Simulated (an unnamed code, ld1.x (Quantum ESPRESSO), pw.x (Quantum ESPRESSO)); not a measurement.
**gold: does the PAW potential hold in the solid?**

```
Element                 : Au (Z = 79)
Generator               : ld1.x (Quantum ESPRESSO) 7.5
Type                    : PAW
Functional              : PBEsol
Relativity              : scalar-relativistic
Frozen core             : [Kr] 4d10 4f14
Valence charge          : 19
Reference configuration : 5s2 5p6 5d10 6s1 6p0
Partial waves           : 5s (bound): rcut 1.20, rcutus 1.40 bohr; 6s (bound): rcut 1.20, rcutus 1.40 bohr; 5p (bound): rcut 1.75, rcutus 1.85 bohr; 6p (bound, empty): rcut 1.75, rcutus 1.85 bohr; 5d (bound): rcut 2.00, rcutus 2.15 bohr; 5d channel at 4.25 Ry: rcut 2.00, rcutus 2.15 bohr
Local potential         : all-electron potential smoothed inside 1.65 bohr (lloc = -2)
Core correction         : Bessel-smoothed model core inside 0.84 bohr
Augmentation charge     : PSQ, inside the norm-conserving radii
```

Atomic tests: cutoffs needed: 35 Ry and 60 Ry (the cutoffs (Ry, on a coarse ladder) from which the occupation-weighted sum of valence levels, in a spherical-Bessel basis at the reference potential, stays within 10 and 1 mRy of its value at 400 Ry); ghost test: no extra level below or beside the all-electron valence levels (s, p, d, f tested) (spherical-Bessel basis up to 400 Ry, 20 bohr box); largest excitation error: -105 meV (all-electron minus pseudo) for 5s2 5p6 5d7 6s0 6p0, out of 7 test configurations.

Crystal test: fcc Au in pw.x 7.5, no spin, 14³ k-points, Fermi–Dirac smearing 0.01 Ry, cutoffs 75/600 Ry. The reference is all-electron LAPW (unnamed code) with the same functional, mesh and smearing; V0 and B0 come from Birch–Murnaghan fits to the pressures at five volumes. Errors are pseudo minus all-electron; Δ is the rms difference of the E(V) curves that follow from these fits, minima aligned, over ±6 % about the mean V0. Mesh and smearing are coarse, so the numbers serve the comparison and aren't converged zero-temperature values; the lattice is a test structure that the element need not adopt.

```
V (Å³/atom)  P all-electron (GPa)  P pseudo (GPa)
     16.240                  9.36           12.67
     16.668                  3.84            6.79
     17.095                 -0.81            1.83
     17.522                 -4.72           -2.38
     17.950                 -8.01           -5.88
```

All-electron: a0 = 4.083 Å (V0 = 17.02 Å³/atom), B0 = 175.2 GPa.

Pseudopotential: mean pressure error (GPa): +2.67; a0 (Å): 4.103; a0 error (%): +0.50; B0 error (%): -2.1; Δ (meV/atom): 9.8. This is a poor potential for the solid.

Q: At the middle volume, how do free energy and pressure move when the wave cutoff is lowered (ecutrho held at 600 Ry)?

A:

```tsv
cutoff (Ry)	shift of F (meV/atom)	shift of P (GPa)
34	+241.0	-8.09
45	+44.2	-0.33
60	+7.9	-0.51
```

The run at the middle volume (104 k-points, 8 iterations) took about 25 s on one core of a shared host (Neoverse-V2, 96 threads, 742 GiB, load 32).
